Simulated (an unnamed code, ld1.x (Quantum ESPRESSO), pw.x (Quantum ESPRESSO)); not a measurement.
# cerium (Ce): does the TM potential hold in the solid?

- Element: cerium
- Generator: ld1.x (Quantum ESPRESSO) 7.5
- Type: norm-conserving Troullier–Martins (Kleinman–Bylander form)
- Functional: PBEsol
- Relativity: scalar-relativistic
- Frozen core: [Xe]
- Valence charge: 4
- Reference configuration: 4f1 5d1 6s2 6p0
- Partial waves: 6p (bound, empty): rc 4.20 bohr; 5d (bound): rc 3.20 bohr; 4f (bound): rc 1.80 bohr; 6s (bound): rc 3.05 bohr
- Local potential: the s channel
- Core correction: none

Crystal test: sc Ce in pw.x 7.5, no spin, 11³ k-points, Fermi–Dirac smearing 0.01 Ry, cutoffs 145/580 Ry. The reference is all-electron LAPW (unnamed code) with the same functional, mesh and smearing; V0 and B0 come from Birch–Murnaghan fits to the pressures at five volumes. Errors are pseudo minus all-electron; Δ is the rms difference of the E(V) curves that follow from these fits, minima aligned, over ±6 % about the mean V0. Mesh and smearing are coarse, so the numbers serve the comparison and aren't converged zero-temperature values; the lattice is a test structure that the element need not adopt. Spin polarisation and strong correlation are left out, which matters for this element.

| V (Å³/atom) | P all-electron (GPa) | P pseudo (GPa) |
| --- | --- | --- |
| 22.282 | 2.19 | -9.48 |
| 22.869 | 0.20 | -9.75 |
| 23.455 | -1.40 | -9.97 |
| 24.041 | -2.68 | -10.16 |
| 24.628 | -3.72 | -10.33 |

All-electron: a0 = 2.841 Å (V0 = 22.94 Å³/atom), B0 = 68.0 GPa.

Pseudopotential: mean pressure error (GPa): -8.86. The pressure does not cross zero within the volumes sampled, so no fit is given. The largest radius (4.20 bohr) exceeds half the bond length (2.70 bohr), so the spheres overlap, which is one possible source of error among others. This is a poor potential for the solid. Atomic configuration tests: 1 of 7 tests not solved or not reliable. The logarithmic derivative shows an extra or strongly shifted pseudo pole above the reference energy (s near 1.55 Ry).

Task: At the middle volume, how do free energy and pressure move when the wave cutoff is lowered (ecutrho kept at four times it)?

Result:

```json
{"cutoff (Ry)": "65", "shift of F (meV/atom)": "+1880.5", "shift of P (GPa)": "+1.69"}
{"cutoff (Ry)": "87", "shift of F (meV/atom)": "+446.0", "shift of P (GPa)": "-17.29"}
{"cutoff (Ry)": "116", "shift of F (meV/atom)": "+10.3", "shift of P (GPa)": "-0.90"}
```

The run at the middle volume (56 k-points, 15 iterations) took about 54 s on one core of a shared host (Neoverse-V1, 32 threads, 247 GiB, load 25).
